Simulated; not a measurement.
An input (plane waves, PAW) for VN in the NiAs-type structure that has something wrong with it:

```yaml
crystal:
  lattice:
    - [2.750289664487, 2.88675052832e-11, 0.0]
    - [-1.375144832268, 2.381820717197, 0.0]
    - [0.0, 0.0, 5.3010572061]
  atoms:
    - { symbol: V, position: [0.0, 0.0, 0.0], spin: 2.0 }
    - { symbol: V, position: [0.0, 0.0, 0.5], spin: 2.0 }
    - { symbol: "N", position: [0.3333333333333, 0.6666666666667, 0.25] }
    - { symbol: "N", position: [0.6666666666667, 0.3333333333333, 0.75] }
basis:
  ecutwfc: 420
  ecutrho_ratio: 4
kpoints:
  mp_grid: { grid: [14, 14, 6] }
hamiltonian:
  xc: pbe
scf:
  max_iter: 50
output:
  forces: true
  stress: true
magnetization:
  spin_polarized: true
```

Launched as:
```sh
dft run input.yaml --threads 2 --pin off --max-ram 2662MiB --backend cpu --events-out ev --progress --plain --runs-dir out
```

Problem. What is wrong with it?

Solution. No occupation method. Against the sound input: scf.occupations: {"method": "gaussian", "width": 0.05} → null (the cap on iterations is only a precaution).

What the program printed:

```
Error: YAML parse error: `scf.occupations.method` is required: fixed only where the cell keeps a band gap throughout the run, explicit beside scf.occupations.values (under evaluate: without them), else a smearing such as fermi_dirac (scf.occupations.width is optional; its entry in the input reference gives the default)
```

The input was refused before any iteration. It ran for 0.02 s on 2 threads of Arm Neoverse V2, on a shared host, peak memory 0.022 GiB. The run before the change (PBE, 420 eV, 14×14×6 mesh) gave:

| run | P (GPa) | gap on the mesh (eV) | cell moment (μB) | largest force component (eV/Å) |
| --- | --- | --- | --- | --- |
| sound | 0.0 | metal | 0.00 | 0.000 |

The two runs also differ in their start: the sound one had the moments 0.05, 0.05, 0.00, 0.00 μB typed, and went on from the state of an earlier run.

This is a trial structure; measured cells of the compound in the Crystallography Open Database are in space group Fm-3m (rock salt).
